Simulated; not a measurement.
**A disordered cell of Gd2SeO2 beside its crystal**

All numbers are calculated (PBEsol, collinear spin, no spin-orbit coupling; PAW set soft_2, 420 eV), not measured. The crystal was solved on a k mesh of 9×9×4 points, the disordered cell on 2×2×2.

The crystal, relaxed (space group 164):

```cif
data_structure
_symmetry_space_group_name_H-M 'P-3m1'
_symmetry_Int_Tables_number 164
_cell_length_a 3.8519
_cell_length_b 3.8519
_cell_length_c 6.8133
_cell_angle_alpha 90.000
_cell_angle_beta 90.000
_cell_angle_gamma 120.000
_cell_volume 87.54
loop_
_atom_site_label
_atom_site_type_symbol
_atom_site_symmetry_multiplicity
_atom_site_Wyckoff_symbol
_atom_site_fract_x
_atom_site_fract_y
_atom_site_fract_z
_atom_site_occupancy
Gd1 Gd 2 d 0.33333 0.66667 0.28934 1
O1 O 2 d 0.33333 0.66667 0.62575 1
Se1 Se 1 a 0.00000 0.00000 0.00000 1
```

15 atoms were packed at random into a cubic cell of 22 % more volume than the crystal, run there for 472 fs with a thermostat set to 3794 K, cooled for 392 fs (to 750 K at the end) and relaxed with the volume free. That is too short for the atoms to find their places (mean square shift in the hot run: Gd 0.6, Se 0.7, O 0.9 Å²), so the result is one frozen random packing, not an equilibrated glass.

**Question.** How do coordination, energy and volume compare with the crystal's?

**Answer.** 

| neighbours | within (Å) | crystal, mean (range) | disordered, mean (range) | mean distance, crystal (Å) | mean distance, disordered (Å) |
| --- | --- | --- | --- | --- | --- |
| O around Gd | 2.98 | 4.0 | 3.5 (2 to 5) | 2.30 | 2.27 |
| Se around Gd | 3.86 | 3.0 | 2.2 (1 to 3) | 2.97 | 2.94 |

The disordered cell lies 0.39 eV an atom above the crystal and takes 29 % more volume. That lies within a few per cent of the volume it was packed at and isn't the density of an equilibrated glass. Its gap on the mesh is 1.44 eV, against 1.28 eV in the crystal. Bader charges: Gd 1.85 to 1.95 e, Se -1.23 to -1.15 e, O -1.36 to -1.28 e.

The disordered cell:

```
Gd2SeO2 disordered
1.0
     6.9793    0.0000    0.0000
     0.0000    6.9793    0.0000
     0.0000    0.0000    6.9793
Gd O Se
6 6 3
Direct
  0.9322 0.9124 0.0704
  0.2595 0.6720 0.4798
  0.0136 0.4544 0.1209
  0.7763 0.6630 0.6343
  0.4543 0.6475 0.0088
  0.2810 0.1735 0.4164
  0.0413 0.1568 0.2269
  0.1778 0.7480 0.1403
  0.4808 0.7255 0.7081
  0.7830 0.6228 0.9648
  0.3456 0.4376 0.2788
  0.9494 0.5613 0.4017
  0.2377 0.3777 0.7728
  0.5864 0.9156 0.3087
  0.0178 0.9615 0.6820
```

Caveats: Gd without a U keeps its half-filled shell, but its 4f levels lie too near the Fermi level; open f or d shells may hold a state above the lowest; relaxed at the zone centre alone, so forces of up to 0.5 eV/Å are left on the mesh used here; the cell was held cubic, which leaves uneven stresses of up to 4.0 GPa; one small cell; the crystal itself isn't shown to be the stable phase.

Wall-clock times, where recorded: PBEsol cell relaxation (3 runs, 5 to 15 atoms), 17 to 54 s each; PBEsol single point (15 atoms), 38 s; PBEsol dynamics run (2 runs, 15 atoms), 6.2 to 8.5 min each. They ran on 8 threads of Arm Neoverse V1. Launch command: `dft run input.yaml --threads 8 --pin off --max-ram 14336MiB --backend cpu --events-out ev --progress --plain --runs-dir out`. The times give a sense of scale, and aren't a controlled comparison. The hosts were shared, so the times are rough. The program was a development build.
